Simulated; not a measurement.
Reading a calculation: ReO3-type FeCl3

Method: PBE+U (U_eff = 4 eV on Fe 3d), scalar-relativistic; collinear spin; PAW, 420 eV, 6×6×3 k-mesh, Gaussian smearing of 0.05 eV. The datasets are the program's generated set soft_2.

This is a trial structure; measured cells of the compound in the Crystallography Open Database are in space group R-3. The ideal cubic cell shuts out tilts of the octahedra, which such structures often take.

The relaxed structure (symmetry read at 0.01 Å). It takes space group Pm-3m (No. 221, cubic). Conventional cell: a = 4.792 Å, b = 4.792 Å, c = 4.792 Å, α = 90.00°, β = 90.00°, γ = 90.00°. Fe (site symmetry m-3m) has 6 Cl at 2.40 Å as nearest neighbours. Around Cl (site symmetry 4/mmm) lie 2 Fe at 2.40 Å. (Shells end 15 % past the nearest neighbour.)

**Question.** What kind of gap is it?

**Answer.** It is indirect by only 0.01 eV, as good as direct: 0.53 eV. Within 0.6 eV of the edges the projected states are 99 % Cl 3p at the top of the valence band and 69 % Fe 3d at the bottom of the conduction band. Crossing the gap moves an electron from the anion to the metal: a charge-transfer gap.

**Question.** How ionic is it?

**Answer.** Bader charges against formal ones: Fe +1.57 (+3), Cl −0.52 (−1). The cations give up 52 % of the formal charge; Bader charges stay under formal ones because the anions' density reaches into the cations' basins, the more so the higher the formal charge and the softer the anion.

**Question.** How stiff is it, in energy terms?

**Answer.** B0·V0 = 44.2 GPa × 27.50 Å³ = 7.58 eV/atom sets the scale: near the minimum ΔE ≈ ½ B0 V0 x², with x = V/V0 − 1, and a pressure of 0.4 GPa squeezes the volume by about 1 %. At the ends of the curve: x = −5.5 % predicts 11.5 meV/atom and the run gives 12.7; x = +10.0 % predicts 37.9 meV/atom and the run gives 31.7. The lopsidedness is anharmonic: atoms resist being pushed together more than being pulled apart.

**Question.** Which Debye temperature follows from the elastic moduli?

**Answer.** K = 44 GPa and G = 24 GPa (Hill). With a density of 2.448 g/cm³ (mean mass 40.5 u, 27.50 Å³/atom), K = 44.2 and G = 23.79 GPa from the unrounded constants, v_l = √((K + 4G/3)/ρ) = 5570 m/s and v_t = √(G/ρ) = 3120 m/s. The mean [(1/v_l³ + 2/v_t³)/3]^(−1/3) is 3470 m/s, and θ_D = (ħ/k_B)(6π²/V)^(1/3) v_m ≈ 340 K, with V the volume an atom.

All results together:

| Quantity | Value |
| --- | --- |
| Volume | 27.50 Å³/atom |
| Band gap | 0.53 eV |
| Smallest direct gap | 0.53 eV (over both spins) |
| Magnetic state | antiferromagnetic |
| Site spin moments | Fe 3.86, -3.86 μB |
| Spin moment of the cell | 0.00 μB |
| Bader charges | Fe 1.57; Cl -0.52 e |
| Bulk modulus (Birch–Murnaghan) | 44 GPa |
| Pressure derivative B0′ | 4.6 |
| Shear modulus (Hill) | 24 GPa |
| Young's modulus | 61 GPa |
| Poisson's ratio | 0.27 |
| Elastically stable | yes |

Open d and f shells can converge to several self-consistent states; this is the one that the run reached. The program warned that the potential is rough where the density is thin (voids or gaps), so long spacings are poorly fixed. Site moments are of spin, integrated over atomic spheres.

Run times: 9 of the runs behind this (inputs of 8 atoms) needed 13 s to 2.2 min of wall time each (median 21 s), on 2 threads of Arm Neoverse V1. For example: PBE+U relaxation (7 runs), 13 to 23 s each; PBE+U elastic-constant run, 83 s. Launch command: `dft run input.yaml --threads 2 --pin off --max-ram 2662MiB --backend cpu --events-out ev --progress --plain --runs-dir out`. This isn't a like-for-like benchmark. The hosts were shared, and the program was a development build.
